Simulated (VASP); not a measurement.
# NbN in VASP: work function with PBEsol

Aim: the work function of NbN with PBEsol.

All numbers are computed with VASP 6.6.1; they aren't measurements. Logs are shortened: lines on timing, memory, paths and dates and some standing lists are left out, and cuts for length are marked.

**1. The slab as given**

The cell holds a slab with vacuum, 8 atoms: a = 3.095 Å, b = 3.095 Å, c = 25.509 Å, α = 90.00°, β = 90.00°, γ = 90.00°.

The cell was built by a generator and needn't be a form met in nature.

**2. Work function, PBEsol**

File INCAR:

```
SYSTEM = NbN
PREC = Accurate ; ENCUT = 520
EDIFF = 1E-6 ; ISMEAR = 1
SIGMA = 0.1 ; LREAL = .False.
LASPH = .True. ; NELM = 60
ALGO = Fast ; ISIF = 2
LWAVE = .False. ; LCHARG = .True.
LDIPOL = .True. ; IDIPOL = 3
DIPOL = 0.5 0.5 0.500 ; GGA = PS
LVHAR = .True. ; LVACPOTAV = .True.
KPAR = 2
```

File KPOINTS:

```
Automatic mesh
0
Gamma
  11 11 1
  0 0 0
```

File POSCAR:

```
NbN                                     
1.0
    3.0953599700      0.0000000000      0.0000000000
    0.0000000000      3.0953599700      0.0000000000
    0.0000000000      0.0000000000     25.5093316900
  Nb              N             
     4     4
Selective dynamics
Direct
     0.0000000000000000    0.0000000000000000    0.3712970999999996   F   F   F
     0.5000000000000000    0.5000000000000000    0.4537229648928113   T   T   T
     0.0000000000000000    0.0000000000000000    0.5446378127903858   T   T   T
     0.5000000000000000    0.5000000000000000    0.6223931179838110   T   T   T
     0.5000000000000000    0.5000000000000000    0.3712970999999996   F   F   F
     0.0000000000000000    0.0000000000000000    0.4553832413888299   T   T   T
     0.5000000000000000    0.5000000000000000    0.5415314566558403   T   T   T
     0.0000000000000000    0.0000000000000000    0.6346967641292056   T   T   T
```

Potentials or basis: VASP PAW PBE potentials, release 64 (Nb_sv, N).

Run with:

```sh
> cat potpaw_PBE.64/Nb_sv/POTCAR potpaw_PBE.64/N/POTCAR > POTCAR
> mpirun -np 2 vasp_std > vasp.out
```

OUTCAR:

```text
SYSTEM = NbN
   PREC = Accurate
   ENCUT = 520
   EDIFF = 1E-6
   ISMEAR = 1
   LREAL = .False.
   LASPH = .True.
   NELM = 60
   ISIF = 2
   GGA = PS

 ion  position               nearest neighbor table
   1  0.000  0.000  0.371-   6 2.14   5 2.19   5 2.19   5 2.19   5 2.19   2 3.04   2 3.04   2 3.04
                             2 3.04
   2  0.500  0.500  0.454-   5 2.10   6 2.19   6 2.19   6 2.19   6 2.19   7 2.24   1 3.04   1 3.04
                             1 3.04   1 3.04
   3  0.000  0.000  0.545-   7 2.19   7 2.19   7 2.19   7 2.19   6 2.28   8 2.30   4 2.95   4 2.95
                             4 2.95   4 2.95
   4  0.500  0.500  0.622-   7 2.06   8 2.21   8 2.21   8 2.21   8 2.21   3 2.95   3 2.95   3 2.95
                             3 2.95
   5  0.500  0.500  0.371-   2 2.10   1 2.19   1 2.19   1 2.19   1 2.19
   6  0.000  0.000  0.455-   1 2.14   2 2.19   2 2.19   2 2.19   2 2.19   3 2.28
   7  0.500  0.500  0.542-   4 2.06   3 2.19   3 2.19   3 2.19   3 2.19   2 2.24
   8  0.000  0.000  0.635-   4 2.21   4 2.21   4 2.21   4 2.21   3 2.30

  LATTYP: Found a simple tetragonal cell.
 ALAT       =     3.0953599700
 C/A-ratio  =     8.2411518974

  Lattice vectors:

 A1 = (   3.0953599700,   0.0000000000,   0.0000000000)
 A2 = (   0.0000000000,   3.0953599700,   0.0000000000)
 A3 = (   0.0000000000,   0.0000000000,  25.5093316900)

Analysis of symmetry for initial positions (statically):
=====================================================================
 Subroutine PRICEL returns:
 Original cell was already a primitive cell.

 Routine SETGRP: Setting up the symmetry group for a
 simple tetragonal supercell.

 Subroutine GETGRP returns: Found  8 space group operations
 (whereof  8 operations were pure point group operations)
 out of a pool of 16 trial point group operations.

The static configuration has the point symmetry C_4v.

Analysis of symmetry for dynamics (positions and initial velocities):
=====================================================================
 Subroutine PRICEL returns:
 Original cell was already a primitive cell.

 Routine SETGRP: Setting up the symmetry group for a
 simple tetragonal supercell.

 Subroutine GETGRP returns: Found  8 space group operations
 (whereof  8 operations were pure point group operations)
 out of a pool of 16 trial point group operations.

The dynamic configuration has the point symmetry C_4v.

Analysis of constrained symmetry for selective dynamics:
=====================================================================
 Subroutine PRICEL returns:
 Original cell was already a primitive cell.

 Routine SETGRP: Setting up the symmetry group for a
 simple tetragonal supercell.

 Subroutine GETGRP returns: Found  8 space group operations
 (whereof  8 operations were pure point group operations)
 out of a pool of 16 trial point group operations.

The constrained configuration has the point symmetry C_4v.

 Subroutine INISYM returns: Found  8 space group operations
 (whereof  8 operations are pure point group operations),
 and found     1 'primitive' translations

----------------------------------------------------------------------------------------

                                     Primitive cell

  volume of cell :     244.4114

  direct lattice vectors                    reciprocal lattice vectors
     3.095359970  0.000000000  0.000000000     0.323064202  0.000000000  0.000000000
     0.000000000  3.095359970  0.000000000     0.000000000  0.323064202  0.000000000
     0.000000000  0.000000000 25.509331690     0.000000000  0.000000000  0.039201341

  length of vectors
     3.095359970  3.095359970 25.509331690     0.323064202  0.323064202  0.039201341

  position of ions in fractional coordinates (direct lattice)
     0.000000000  0.000000000  0.371297100
     0.500000000  0.500000000  0.453722965
     0.000000000  0.000000000  0.544637813
     0.500000000  0.500000000  0.622393118
     0.500000000  0.500000000  0.371297100
     0.000000000  0.000000000  0.455383241
     0.500000000  0.500000000  0.541531457
     0.000000000  0.000000000  0.634696764

  ion indices of the primitive-cell ions
   primitive index   ion index
                 1           1
                 2           2
                 3           3
                 4           4
                 5           5
                 6           6
                 7           7
                 8           8

----------------------------------------------------------------------------------------

 KPOINTS: Automatic mesh

Automatic generation of k-mesh.
 Grid dimensions read from file:
 generate k-points for:   11   11    1

 Generating k-lattice:

  Cartesian coordinates                     Fractional coordinates (reciprocal lattice)
     0.029369473  0.000000000  0.000000000     0.090909091  0.000000000  0.000000000
     0.000000000  0.029369473  0.000000000     0.000000000  0.090909091  0.000000000
     0.000000000  0.000000000  0.039201341     0.000000000  0.000000000  1.000000000

  Length of vectors
     0.029369473  0.029369473  0.039201341

  Shift w.r.t. Gamma in fractional coordinates (k-lattice)
     0.000000000  0.000000000  0.000000000

 Subroutine IBZKPT returns following result:
 ===========================================

 Found     21 irreducible k-points:

 Following reciprocal coordinates:
            Coordinates               Weight
  0.000000  0.000000  0.000000      1.000000
  0.090909  0.000000  0.000000      4.000000
  0.181818  0.000000  0.000000      4.000000
  0.272727  0.000000  0.000000      4.000000
  0.363636  0.000000  0.000000      4.000000
  0.454545  0.000000  0.000000      4.000000
[... 13 lines left out ...]
  0.454545  0.363636  0.000000      8.000000
  0.454545  0.454545  0.000000      4.000000
   k-points           NKPTS =     21   k-points in BZ     NKDIM =     21   number of bands    NBANDS=     43
   number of dos      NEDOS =    301   number of ions     NIONS =      8
   total plane-waves  NPLWV = 110592
   dimension x,y,z NGX =    24 NGY =   24 NGZ =  192
   dimension x,y,z NGXF=    48 NGYF=   48 NGZF=  384
   ions per type =               4   4
   NGX,Y,Z   is equivalent  to a cutoff of  12.89, 12.89, 12.51 a.u.
   NGXF,Y,Z  is equivalent  to a cutoff of  25.78, 25.78, 25.03 a.u.
 SYSTEM =  NbN
   PREC   = accura    normal or accurate (medium, high low for compatibility)
   ISTART =      0    job   : 0-new  1-cont  2-samecut
   ICHARG =      2    charge: 1-file 2-atom 10-const
   ISPIN  =      1    spin polarized calculation?
   LNONCOLLINEAR =      F non collinear calculations
   LSORBIT =      F    spin-orbit coupling
   LASPH  =      T    aspherical Exc in radial PAW
   ENCUT  =  520.0 eV  38.22 Ry    6.18 a.u.   5.76  5.76 47.43*2*pi/ulx,y,z
   NELM   =     60;   NELMIN=  2; NELMDL= -5     # of ELM steps
   EDIFF  = 0.1E-05   stopping-criterion for ELM
   LREAL  =      F    real-space projection
   EDIFFG = 0.1E-04   stopping-criterion for IOM
   NSW    =      0    number of steps for IOM
   IBRION =     -1    ionic relax: 0-MD 1-quasi-New 2-CG
   NFREE  =      0    steps in history (QN), initial steepest desc. (CG)
   ISIF   =      2    stress and relaxation
   ISYM   =      2    0-nonsym 1-usesym 2-fastsym
   POTIM  = 0.5000    time-step for ionic-motion
   TEBEG  =    0.0;   TEEND  =   0.0 temperature during run
   PSTRESS=    0.0 pullay stress
   NELECT =      72.0000    total number of electrons
   NUPDOWN=      -1.0000    fix difference up-down
   EMIN   =  10.00;   EMAX   =-10.00  energy-range for DOS
   EFERMI =   0.00;   METHOD = LEGACY
   ISMEAR =     1;   SIGMA  =   0.10  broadening in eV -4-tet -1-fermi 0-gaus
   EFERMI_NEDOS =   21; number of points for ismear=-14 and -15
   IALGO  =     68    algorithm
   IMIX   =      4    mixing-type and parameters
     AMIX     =   0.40;   BMIX     =  1.00
     AMIX_MAG =   1.60;   BMIX_MAG =  1.00
  volume/ion in A,a.u.               =      30.55       206.17
  Fermi-wavevector in a.u.,A,eV,Ry     =   1.089294  2.058468 16.144154  1.186562
  Thomas-Fermi vector in A             =   2.225494
   LORBIT       =      0    0 simple, 1 ext, 2 COOP (PROOUT), +10 PAW based schemes
   GGA     = PS    functional components
   LHFCALC =     F    Hartree Fock is set to
   AEXX    =    0.0000 exact exchange contribution
   IVDW    =     0    specifies the selected vdW correction
   LEPSILON=     F    determine dielectric tensor
   LRPA    =     F    only Hartree local field effects (RPA)
 non-spin polarized calculation
 RMM-DIIS sequential band-by-band and
 Methfessel and Paxton  Order N= 1 SIGMA  =   0.10
  energy-cutoff  :      520.00
  volume of cell :      244.41
 maximum number of plane-waves:      6612
 NGX is ok and might be reduce to    24
   NGX = 11   NGY = 11   NGZ = 95

 dipolmoment           0.000000      0.000000      0.000166 electrons x Angstroem

 number of electron      71.9999997 magnetization

 dipolmoment           0.000000      0.000000     -0.005782 electrons x Angstroem

 Free energy of the ion-electron system (eV)
  ---------------------------------------------------
  ext. energy  EPLUGINS =         0.00000000
  ---------------------------------------------------
  free energy    TOTEN  =       -85.85287113 eV

  energy without entropy =      -85.85097388  energy(sigma->0) =      -85.85223871

 E-fermi :   2.5805     XC(G=0):  -5.4571

 val. band max:        2.5759282604   @ k =   0.1818   0.1818   0.0000
 cond. band min:       2.6255907278   @ k =   0.4545   0.0000   0.0000
 fundamental gap:      0.0496624674
 Fermi energy:         2.5805217358

 k-point     1 :       0.0000    0.0000    0.0000
  band No.  band energies     occupation
      1     -53.5923      2.00000
      2     -53.5132      2.00000
      3     -53.4659      2.00000
      4     -53.3350      2.00000
      5     -30.0736      2.00000
      6     -29.9039      2.00000
[... 35 lines left out ...]
     42       2.8769     -0.00023
     43       3.0148     -0.00000
[... 879 lines left out ...]
      3     -53.3662      2.00000
      4     -53.2991      2.00000
      5     -30.1300      2.00000
      6     -30.1270      2.00000
[... 35 lines left out ...]
     42       5.4172      0.00000
     43       5.6059      0.00000

------------------------ aborting loop because EDIFF is reached ----------------------------------------

  FORCE on cell =-STRESS in cart. coord.  units (eV):
  Direction    XX          YY          ZZ          XY          YZ          ZX
  --------------------------------------------------------------------------------------
  -------------------------------------------------------------------------------------
  Total       -7.4919171     -7.4919171     -0.1154985      0.0000000     -0.0000000      0.0000000
  in kB      -49.1113803    -49.1113803     -0.7571215      0.0000000     -0.0000000      0.0000000
  external PRESSURE =     -32.9932941 kB  Pullay stress =       0.0000000 kB

 VOLUME and BASIS-vectors are now :
 -----------------------------------------------------------------------------
  energy-cutoff  :      520.00
  volume of cell :      244.41
      direct lattice vectors                 reciprocal lattice vectors
     3.095359970  0.000000000  0.000000000     0.323064202  0.000000000  0.000000000
     0.000000000  3.095359970  0.000000000     0.000000000  0.323064202  0.000000000
     0.000000000  0.000000000 25.509331690     0.000000000  0.000000000  0.039201341

 POSITION                                       TOTAL-FORCE (eV/Angst)
 -----------------------------------------------------------------------------------
      0.00000      0.00000      9.47154         0.000000     -0.000000      1.945826
      1.54768      1.54768     11.57417        -0.000000     -0.000000     -0.004699
      0.00000      0.00000     13.89335        -0.000000      0.000000     -0.005781
      1.54768      1.54768     15.87683         0.000000     -0.000000      0.000839
      1.54768      1.54768      9.47154        -0.000000     -0.000000     -1.950388
      0.00000      0.00000     11.61652        -0.000000     -0.000000      0.008383
      1.54768      1.54768     13.81411        -0.000000     -0.000000      0.008391
      0.00000      0.00000     16.19069        -0.000000      0.000000     -0.002570
 -----------------------------------------------------------------------------------
    total drift:                                0.000000     -0.000000     -0.002104

  FREE ENERGIE OF THE ION-ELECTRON SYSTEM (eV)
  ---------------------------------------------------
  free  energy   TOTEN  =       -85.8528711316 eV

  energy  without entropy=      -85.8509738756  energy(sigma->0) =      -85.85223871

 vacuum level on the upper side and lower side of the slab         5.910         6.019
```

Run time: 10 min. Hardware: 2 MPI ranks of Intel Xeon Platinum 8259CL at 2.50GHz (Skylake/Cascade Lake), shared host; peak memory 0.43 GiB.

Results:

| Quantity | Value |
| --- | --- |
| Free energy | -85.8529 eV |
| Largest force | 1.950 eV/Å |
| Band gap on the k mesh | none (metal or under the smearing width) |
| Work function of the upper face | 3.33 eV |
| Work function of the lower face | 3.44 eV |

Forces on the atoms (eV/Å):
```
Nb   0.000  0.000  1.946
Nb   0.000  0.000 -0.005
Nb   0.000  0.000 -0.006
Nb   0.000  0.000  0.001
N    0.000  0.000 -1.950
N    0.000  0.000  0.008
N    0.000  0.000  0.008
N    0.000  0.000 -0.003
```

Caveat: the PAW data sets were made with another functional, which shifts forces and pressure a little.
